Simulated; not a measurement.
Computed with DFT PBE, scalar-relativistic, plane waves, PAW. All cells share a 420 eV cutoff and Γ-centred k meshes spaced at most about 0.3 Å⁻¹ (about 0.25 or finer for metals, 2π included). No spin polarisation.

Temperature and zero-point effects are left out.

Task: Order these relaxed structures of Hf3AlN4 by energy, lowest first, with the energy over the lowest of them.
A.

```cif
data_structure
_symmetry_space_group_name_H-M 'P-6m2'
_symmetry_Int_Tables_number 187
_cell_length_a 3.0948
_cell_length_b 3.0948
_cell_length_c 10.7995
_cell_angle_alpha 90.000
_cell_angle_beta 90.000
_cell_angle_gamma 120.000
_cell_volume 89.58
loop_
_atom_site_label
_atom_site_type_symbol
_atom_site_symmetry_multiplicity
_atom_site_Wyckoff_symbol
_atom_site_fract_x
_atom_site_fract_y
_atom_site_fract_z
_atom_site_occupancy
Hf1 Hf 1 f 0.66667 0.33333 0.50000 1
Hf2 Hf 2 h 0.33333 0.66667 0.75338 1
Al1 Al 1 e 0.66667 0.33333 0.00000 1
N1 N 2 g 0.00000 0.00000 0.62668 1
N2 N 2 g 0.00000 0.00000 0.11542 1
```

B.

```cif
data_structure
_symmetry_space_group_name_H-M 'Cmmm'
_symmetry_Int_Tables_number 65
_cell_length_a 6.3565
_cell_length_b 8.9288
_cell_length_c 3.1185
_cell_angle_alpha 90.000
_cell_angle_beta 90.000
_cell_angle_gamma 90.000
_cell_volume 176.99
loop_
_atom_site_label
_atom_site_type_symbol
_atom_site_symmetry_multiplicity
_atom_site_Wyckoff_symbol
_atom_site_fract_x
_atom_site_fract_y
_atom_site_fract_z
_atom_site_occupancy
Hf1 Hf 2 a 0.00000 0.00000 0.00000 1
Hf2 Hf 4 f 0.25000 0.25000 0.50000 1
Al1 Al 2 b 0.50000 0.00000 0.00000 1
N1 N 4 i 0.50000 0.76293 0.00000 1
N2 N 4 h 0.72506 0.00000 0.50000 1
```

Result: B (0 meV/atom), A (92 meV/atom). Forms: B Cmmm; A P-6m2. Counting N atoms around Al and Hf (those within 1.25 times the shortest such distance or 1.15 times the sum of covalent radii): B has Hf 6, Al 6; A has Hf 6, Al 6. Both come from invented guesses. The lowest form computed isn't among them: it has Hf and Al ordered on rock salt sites, space group P4/mmm (No. 123), 11.2 Å³/atom and lies 29 meV/atom below the best shown.

Spin–orbit coupling, which can matter for Hf, is left out. A magnetic state wasn't ruled out in cells without spin, among them Cmmm, P-6m2. Cells relaxed within their symmetry can be saddle points. Some types were kept out of the candidates beforehand, so the set may lack a known form.
